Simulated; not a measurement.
A run on SnSe (rocksalt) left the output below. The starting cell comes from a relaxation with r2SCAN.

The cell given to it:
```
CELL_PARAMETERS angstrom
0.00000 3.00211 3.00211
3.00211 0.00000 3.00211
3.00211 3.00211 0.00000
ATOMIC_POSITIONS crystal
Sn 0.00000 0.00000 0.00000
Se 0.50000 0.50000 0.50000
```

The log, with set-up remarks and timings taken out:
```
Functional definition: HSE06
Crystal: 2 atoms, lattice volume = 54.114 Å³
Basis set: ecut = 420 eV, 1067 PW (Γ)
Bands: 19, of which v1, the nominal top of the filled ones, is band 15 counted from 1 (14 counted from 0)
Symmetry: 48 space group operations
Space group: Fm-3m (ITA 225)
k-points: 8 of 64
preconditioner: auto → none  [insulator: Δε(μ)=0.536 eV  σ=0.020 eV  ℏωp=16.0 eV]
Exchange kernel: α = 0.2500, screened, ω = 0.2079 Å⁻¹, Wigner–Seitz truncation, v(0) = 1034.0729 eV·Å³, q-mesh 4×4×4
relax step 1: F+E_penalty+E_count = -11499.68026103 eV  P = -1.437 GPa  Ω = 54.114 Å³
relax step 2: F+E_penalty+E_count = -11499.68592494 eV  P = +0.728 GPa  Ω = 51.983 Å³
relax step 3: F+E_penalty+E_count = -11499.68727421 eV  P = -0.033 GPa  Ω = 52.681 Å³
relax step 4: F+E_penalty+E_count = -11499.68701225 eV  P = -0.034 GPa  Ω = 52.681 Å³  (SCF on a basis re-selected at this cell)
Free energy (F): -11499.687012 eV
Fermi energy:    9.917894 eV
--- Per-component energies (eV) ---
  E_band       = -540.529677
  E_kinetic    = 301.755402
  E_local      = -3262.465986
  E_nonlocal   = -629.845176
  E_hartree    = 1725.982422
  E_xc         = -384.777237
  E_vxc        = -155.989416
  E_exx        = -104.262047
  E_paw        = -6047.235510
  E_vpaw       = -37.424610
  E_ewald      = -3098.026119
  E_core_change = -0.812107
--- Forces (eV/Å), atoms counted from 1 ---
  atom   1  Sn      0.00000      0.00000      0.00000
  atom   2  Se      0.00000      0.00000      0.00000
--- Stress (GPa, compression-positive) ---
       -0.034031       0.000000       0.000000
        0.000000      -0.034031       0.000000
        0.000000       0.000000      -0.034031
  P = ⅓ Tr σ = -0.0340 GPa (-0.340 kbar)
--- Relaxed structure (3 steps of the walk, 3 accepted, 1 SCFs on fresh bases) ---
  F+E_penalty+E_count = -11499.68701225 eV
  cell:  # Å, volume = 52.6810 Å³
    - [0.000000, 2.975373, 2.975373]
    - [2.975373, 0.000000, 2.975373]
    - [2.975373, 2.975373, 0.000000]
  atoms:
    - { symbol: Sn, position: [0.000000, 0.000000, 0.000000] }
    - { symbol: Se, position: [0.500000, 0.500000, 0.500000] }
```

Q: Which of these blocks stood in the input: relax, gw, phonons, dielectric, magnetization (spin_orbit)?

A: relax. The relax steps with a changing cell volume need the relax block with cell.

Q: Which k mesh was typed?

A: 4×4×4, Γ-centred.

Q: How were the bands filled?

A: With smearing of width σ = 0.02 eV (Fermi-Dirac in this run).

Run as `dft run input.yaml --threads 2 --pin off --max-ram 2211MiB --backend cpu --events-out ev --progress --plain --runs-dir out`. Wall time 59 s on 2 threads of Arm Neoverse N1, with other jobs on the host, load about 0.4 per core; peak host memory 0.76 GiB.

Simulation only: spin-unpolarised, and no claim that this is the phase found in nature.
